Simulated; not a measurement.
Theory: DFT PBE, scalar-relativistic, plane waves, PAW. Settings: cutoff 420 eV, Γ-centred meshes spaced at most about 0.3 Å⁻¹, and about 0.25 Å⁻¹ or finer for metals (2π included), Gaussian smearing. No spin polarisation.

All energies are static (0 K, no zero-point motion).

Two relaxed structures of Al5Cl:

A.

```xyz
6
Lattice="0.0000 3.8774 3.8774 3.8774 0.0000 3.8774 3.8774 3.8774 0.0000" Properties=species:S:1:pos:R:3 pbc="T T T"
Al    4.8460    4.8460    2.9088
Al    2.9088    4.8460    4.8460
Al    5.8161    5.8161    5.8161
Al    2.9088    2.9088    2.9088
Al    4.8460    2.9088    4.8460
Cl    0.0000    0.0000    0.0000
```

B.

```xyz
6
Lattice="5.0360 0.0000 0.0000 -2.5180 4.3613 0.0000 0.0000 0.0000 4.9292" Properties=species:S:1:pos:R:3 pbc="T T T"
Al    0.0000    2.9076    0.0000
Al   -1.6367    2.8348    2.4646
Al    3.2733    0.0000    2.4646
Al    0.8813    1.5265    2.4646
Al    2.5180    1.4538    0.0000
Cl    0.0000    0.0000    0.0000
```

Question: Which would you expect to be lower, and how large is the difference?

Answer: B is lower, by 92 meV/atom. A has space group F-43m (No. 216), 19.4 Å³/atom and no gap on its mesh; B has space group P-62m (No. 189), 18.0 Å³/atom and no gap. Counting Al atoms around Cl (those within 1.25 times the shortest such distance or 1.15 times the sum of covalent radii, 1.27 where that leaves under three; the shortest distance is added where it exceeds 1.18 times the sum of covalent radii), A has Cl 16 from 3.2 Å and B has Cl 12 from 2.9 Å. The denser one is the lower, and pressure would at first widen the difference. Even the lower one lies +0.08 eV/atom against the reference forms of the elements (uncorrected), a margin that errors in the energy of the gaseous reference can exceed. Both come from invented guesses. The lowest form computed isn't among them: it has space group P4/mmm (No. 123), 17.7 Å³/atom and lies 73 meV/atom below the best shown.

Cells relaxed within their symmetry can be saddle points. Some types were kept out of the candidates beforehand, so the set may lack a known form.
